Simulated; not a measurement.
A plane-wave DFT run (scalar-relativistic PAW potentials unless the input names others): input and command.

```yaml
crystal:
  lattice:
    - [-3.5930241937, 3.5930241937, 3.4818186139]
    - [3.5930241937, -3.5930241937, 3.4818186139]
    - [3.5930241937, 3.5930241937, -3.4818186139]
  atoms:
    - { symbol: Cd, position: [0.75, 0.25, 0.5] }
    - { symbol: Cd, position: [0.0, 0.0, 0.0] }
    - { symbol: W, position: [0.25, 0.75, 0.5] }
    - { symbol: W, position: [0.5, 0.5, 0.0] }
    - { symbol: O, position: [0.1465472453, 0.346324763, 0.8002224823] }
    - { symbol: O, position: [0.096324763, 0.7961022806, 0.6997775177] }
    - { symbol: O, position: [0.5461022806, 0.346324763, 0.1997775177] }
    - { symbol: O, position: [0.096324763, 0.3965472453, 0.3002224823] }
    - { symbol: O, position: [0.6034527547, 0.903675237, 0.6997775177] }
    - { symbol: O, position: [0.653675237, 0.8534527547, 0.1997775177] }
    - { symbol: O, position: [0.2038977194, 0.903675237, 0.3002224823] }
    - { symbol: O, position: [0.653675237, 0.4538977194, 0.8002224823] }
basis:
  ecutwfc: 420
kpoints:
  mp_grid: { grid: [6, 6, 6] }
hamiltonian:
  xc: pbe
scf:
  occupations: { method: gaussian, width: 0.02 }
  max_iter: 2
output:
  forces: true
  eigenvalues: true
  stress: true
```

```bash
dft run input.yaml --threads 1 --pin off --max-ram 2560MiB --backend cpu --events-out ev --progress --plain --runs-dir out
```

Abridged log:
```
Basis set: ecut = 420 eV, 3499 PW (Γ), exchange–correlation on 90×90×90 points (8 copies of the dense FFT grid, shifted against one another)
Bands: 70, of which v1, the nominal top of the filled ones, is band 58 counted from 1 (57 counted from 0)
Symmetry: 16 space group operations
k-points: 30 of 216
SCF iter   1: F=—  HF=-41819.976954 eV  |F-HF|=—  |Δ(HF+E_count)|=         —  Δρ=2.36e-3  dr2=2.50e-2  ethr=1.77e-3  ⟨swp⟩=5.9  Hψ=18564  notcnv=0
SCF iter   2: F=—  HF=-41819.973571 eV  |F-HF|=—  |Δ(HF+E_count)|=   3.38e-3  Δρ=1.31e-3  dr2=5.12e-3  ethr=2.15e-5  ⟨swp⟩=5.1  Hψ=11275  notcnv=0
```

Question: What is wrong with this input?

Answer: The fault is too few SCF iterations (scf.max_iter: not typed → 2, the first being the value of the sound run). Setting it back cures it. The log, from which this was withheld above, says: «Error: did not converge after 2 iterations: dr2 = 5.12e-3 (threshold 1.00e-7), under the density mixer `msr1`, which `scf.mixing.algorithm: auto` chose by the deck's other keys (type `scf.mixing.algorithm: msr1` to keep it); raise `scf.max_iter`, which need not help a stalled SCF, or adjust the mixing (`scf.mixing`) or, under a smearing, its width (`scf.occupations.width` …» The run stopped without converging. A reference run on usual settings, whose relaxation ended at this geometry, converged, and the end of its own relaxation has pressure -0.01 GPa, largest force 0.004 eV/Å, gap on the mesh 3.74 eV.

The run took 18 s on 1 thread of Arm Neoverse V1, on a shared host, peak memory 0.56 GiB.